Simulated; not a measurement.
## Competing defect configurations in cubic perovskite BaZrO3, charge 0

Calculated with an electronic-structure code (density functional theory, PAW, plane waves); no spin–orbit coupling unless a column names it. Supercell Ba6Sb2Zr8O24, charge 0, a = 8.362 Å, b = 8.362 Å, c = 8.362 Å, α = 90.00°, β = 90.00°, γ = 90.00°, the single k point (¼, ¼, ¼) without its symmetry partners. All starts hold the same atoms, so total energies compare directly. Each was relaxed with PBEsol in a fixed cell; other functionals are single points on PBEsol atoms.

Starts (places in fractions of the cell):
- start 1: Sb started on a Ba site and Sb started on a Ba site, 4.18 Å apart on the ideal sites at (0.500, 0.500, 0.500; 0.000, 0.500, 0.500)
- start 2: Sb started on a Ba site and Sb started on a Ba site, 7.24 Å apart on the ideal sites at (0.500, 0.500, 0.500; 0.000, 0.000, 0.000)
- start 3: Sb started on a Ba site and Sb started on a Ba site, 5.91 Å apart on the ideal sites at (0.500, 0.500, 0.500; 0.000, 0.000, 0.500)

Q: Which start is likely to end lowest, and by about how much?

A: PBEsol: start 1, by 0.50 eV over the next; r²SCAN: start 1, by 0.48 eV over the next; HSE06: start 1, by 0.56 eV over the next.

| start | PBEsol energy above the lowest (eV) | r²SCAN energy above the lowest (eV) | HSE06 energy above the lowest (eV) | moment (μB; PBEsol, HSE06) | nearest atoms at the end (Å) |
| --- | --- | --- | --- | --- | --- |
| start 1 | 0.00 | 0.00 | 0.00 | 0 (no spin) | O 2.22, O 2.27, O 2.28, O 2.31 |
| start 2 | 0.80 | 0.79 | 0.85 | 0 (no spin) | O 2.16, O 2.17, O 2.98, O 3.09 |
| start 3 | 0.50 | 0.48 | 0.56 | 0 (no spin) | O 2.15, O 2.23, O 2.94, O 3.09 |

The functionals agree on the lowest. By HSE06 the Boltzmann weight of the second against the lowest is about 0.001 at 1000 K, before site counts and vibrations. In start 1 the two lie half a cell apart, so each meets a partner on both sides. In start 1 an atom moved over 1.2 Å, so the end is another structure than the start's name says.

Nearest atoms count from the first placed atom, else from the first vacant site. Each end is a point of small forces, not tested as a minimum, and a lower structure may exist that no start reached. The ideal cubic host may itself distort, and open points of one kind can be equal by symmetry.

Cost: 9 timed runs behind this (inputs of 40 atoms) took 3.7 to 23 s of wall time each (median 14 s), on one NVIDIA GB300 GPU, with 8 threads of Arm Neoverse V2. Of these: r2SCAN single point (3 runs), 3.7 to 4 s each; HSE06 single point (3 runs), 14 to 15 s each; PBEsol relaxation (2 runs), 21 to 23 s each. Launch command: `dft run in.yaml --threads 8 --pin off --max-ram 118750MiB --runs-dir r --events-out ev --progress --plain --backend cuda --devices 0,`. The times give a sense of scale, and aren't a controlled comparison. The machines were shared, so the times are rough. The program was a development build.
